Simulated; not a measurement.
Theory: DFT PBE, scalar-relativistic, plane waves, PAW. Settings: cutoff 420 eV, Γ-centred meshes spaced at most about 0.3 Å⁻¹, and about 0.25 Å⁻¹ or finer for metals (2π included), Gaussian smearing. No spin polarisation.

Each guess is relaxed in cell and atoms at zero pressure, on a coarse mesh first where it starts far from rest and then on a converged one. The steps can't lower the symmetry of the start, but it can rise. Energies are static (0 K, no zero-point motion).

Two unrelaxed guesses for Ta₂Al₃Sn:

A.

Space group Cmmm (No. 65). a = 5.301 Å, b = 8.919 Å, c = 4.181 Å, α = 90.00°, β = 90.00°, γ = 90.00°
```json
{"atom": "Ta", "site": "4f", "symmetry": "..2/m", "x": "0.2500", "y": "0.2500", "z": "0.5000"}
{"atom": "Al", "site": "4i", "symmetry": "m2m", "x": "0.5000", "y": "0.3376", "z": "0.0000"}
{"atom": "Al", "site": "2d", "symmetry": "mmm", "x": "0.0000", "y": "0.0000", "z": "0.5000"}
{"atom": "Sn", "site": "2b", "symmetry": "mmm", "x": "0.5000", "y": "0.0000", "z": "0.0000"}
```

B.

Space group P6/mmm (No. 191). a = 4.126 Å, b = 4.126 Å, c = 8.676 Å, α = 90.00°, β = 90.00°, γ = 120.00°
| atom | site | symmetry | x | y | z |
| --- | --- | --- | --- | --- | --- |
| Ta | 2d | -6m2 | 0.3333 | 0.6667 | 0.5000 |
| Al | 2c | -6m2 | 0.3333 | 0.6667 | 0.0000 |
| Al | 1a | 6/mmm | 0.0000 | 0.0000 | 0.0000 |
| Sn | 1b | 6/mmm | 0.0000 | 0.0000 | 0.5000 |

**Question.** Do they relax into the same structure? If not, which is lower?

**Answer.** No. A ends lower, by 208 meV/atom. A: Cmmm at 16.5 Å³/atom → Cmmm at 20.0 Å³/atom; B: P6/mmm at 21.3 Å³/atom → P6/mmm at 20.2 Å³/atom. Counting all near atoms (those within 1.25 times the shortest distance at each site; a plus sign parts nearer from farther groups; a slash parts the counts of unlike sites), the end of A has Ta 8, Al 8/11, Sn 2+16 and the end of B has Ta 8, Al 8, Sn 8. End of A. Conventional cell: a = 5.606 Å, b = 9.336 Å, c = 4.588 Å. Ta is surrounded by 6 Al at 2.72–2.75 Å, 2 Ta at 2.80 Å and 4 Sn at 3.56 Å; Al on a site of symmetry m2m is surrounded by 4 Ta at 2.75 Å, 4 Al at 2.88–3.05 Å, 1 Sn at 2.93 Å, 2 Sn at 3.30 Å and 1 Al at 3.47 Å; Sn is surrounded by 2 Al at 2.93 Å, 4 Al at 3.30 Å and 8 Ta at 3.56 Å; 1 more site not described. End of B. Conventional cell: a = 5.003 Å, c = 5.590 Å. Ta is surrounded by 2 Al at 2.79 Å, 3 Ta at 2.89 Å and 3 Sn at 2.89 Å; around Al on a site of symmetry -6m2 lie 2 Ta at 2.79 Å and 6 Al at 2.89 Å; around Sn lie 2 Al at 2.79 Å and 6 Ta at 2.89 Å; 1 more site not described.

Cells without such a test can be saddle points. Shaken at random and relaxed again, the end of A falls into a cell with space group Amm2 (No. 38), 0.37 eV/atom lower and the lowest form computed, so it is a saddle point or a shallow minimum. Even the lowest of the cells shown lies +0.30 eV/atom against the elements. These runs have no spin–orbit coupling, which can matter for Ta. Some candidate types were left out of the draw beforehand, so a known form may be missing.
